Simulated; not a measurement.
## What a trial cell of Re₂Te relaxes into

These are results of DFT PBE, scalar-relativistic, plane waves, PAW, not measurements. Cutoff 420 eV, Γ-centred k mesh, Gaussian smearing, no spin polarisation in the final step.

The start puts Re₂Te on the marcasite structure type (Pnnm, No. 58), with Te in place of Fe, Re in place of S, at a guessed volume.

```yaml
crystal:
  lattice:
    - [4.94570, 0.00000, 0.00000]
    - [0.00000, 6.03619, 0.00000]
    - [0.00000, 0.00000, 3.76819]
  atoms:
    - { symbol: Re, position: [0.20040, 0.37870, 0.00000] }
    - { symbol: Re, position: [0.79960, 0.62130, 0.00000] }
    - { symbol: Re, position: [0.70040, 0.12130, 0.50000] }
    - { symbol: Re, position: [0.29960, 0.87870, 0.50000] }
    - { symbol: Te, position: [0.00000, 0.00000, 0.00000] }
    - { symbol: Te, position: [0.50000, 0.50000, 0.50000] }
```

Cell and atoms relax at zero pressure; the relaxation can't lower the symmetry of the start. After a coarse first stage the cell is made exact in the group found at 0.06 Å.

The zero of energy is the elements' standard structures at the same level; no fitted shifts are applied.

Question: Which crystal results?

Answer: It keeps Pnnm (No. 58), but not the shape of the type it started on. Conventional cell: a = 3.001 Å, b = 7.700 Å, c = 4.440 Å. Re is coordinated by 3 Te at 2.67–2.68 Å, 8 Re at 2.92–3.00 Å and 3 Te at 3.38–3.45 Å; around Te lie 6 Re at 2.67–2.68 Å, 2 Te at 3.00 Å and 6 Re at 3.38–3.45 Å.

```cif
data_structure
_symmetry_space_group_name_H-M 'Pnnm'
_symmetry_Int_Tables_number 58
_cell_length_a 3.0005
_cell_length_b 7.7002
_cell_length_c 4.4399
_cell_angle_alpha 90.000
_cell_angle_beta 90.000
_cell_angle_gamma 90.000
_cell_volume 102.58
loop_
_atom_site_label
_atom_site_type_symbol
_atom_site_symmetry_multiplicity
_atom_site_Wyckoff_symbol
_atom_site_fract_x
_atom_site_fract_y
_atom_site_fract_z
_atom_site_occupancy
Re1 Re 4 g 0.23759 0.33479 0.00000 1
Te1 Te 2 a 0.00000 0.00000 0.00000 1
```

Question: What are its volume, energy, density and gap?

Answer: The volume per atom is 17.10 Å³ and the density is 16.19 g/cm³. The energy over the elements is 0.94 eV/atom. The gap on the 12×6×8 mesh is 0 eV (a metal).

The final run used a 12×6×8 mesh on its 6-atom cell and 0.10 eV smearing. For metals, differences of a few meV/atom aren't resolved. Spin–orbit coupling is left out. A structure relaxed within its symmetry needn't be a true minimum.

Cost: 4 runs of about 4.2 core-minutes in all, on Intel Xeon 6975P-C (Granite Rapids) (shared hosts).